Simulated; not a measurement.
**Structures of Be2HgN2: which is lowest?**

Plane-wave DFT with scalar-relativistic PAW potentials, cutoff 420 eV, Γ-centred meshes chosen by cell and gap, Gaussian smearing with energies taken to zero width. Every cell was relaxed (cell and atoms) in a run of its own, within the symmetry of its start. Functional: PBE.

Relaxed structures (starts from databases or built by putting these elements on another compound's sites):
A. I4/mmm, 5 atoms in the computed cell, a = 3.428 Å, c = 14.288 Å; sites (symmetry × multiplicity) Be 4mm × 4, Hg 4/mmm × 2, N -4m2 × 4; start: built
B. I4/mmm, 5 atoms in the computed cell, a = 3.067 Å, c = 10.640 Å; sites (symmetry × multiplicity) Be -4m2 × 4, Hg 4/mmm × 2, N 4mm × 4; start: built
C. P6_3/mmc, 10 atoms in the computed cell, a = 3.001 Å, c = 12.337 Å; sites (symmetry × multiplicity) Be 3m. × 4, Hg -6m2 × 2, N 3m. × 4; start: built

Question: Rank them by energy. Could pressure change the order?

Answer:
```csv
structure,group,E − E(lowest) (meV/atom),V (Å³/atom),gap on mesh (eV)
C,P6_3/mmc,0.0,9.62,0.00
B,I4/mmm,70,10.01,0.00
A,I4/mmm,275,16.79,0.00
```

C is lowest, 70 meV/atom under B. The lowest is also the densest of these, so pressure wouldn't bring one of the others in at first order. Other structures may lie lower than all of these, and vibrations aren't counted.

Spin-orbit coupling is left out, which matters for the bands of heavy elements.

Run times: 3 timed runs behind this (PBE cell relaxation; inputs of 5 to 10 atoms) took 87 s to 4.6 min of wall time each, on one thread of Arm Neoverse V1. Launch command: `dft run input.yaml --threads 1 --pin off --max-ram 2560MiB --backend cpu --events-out ev --progress --plain --runs-dir out`. The hosts were shared, and the program was a development build.
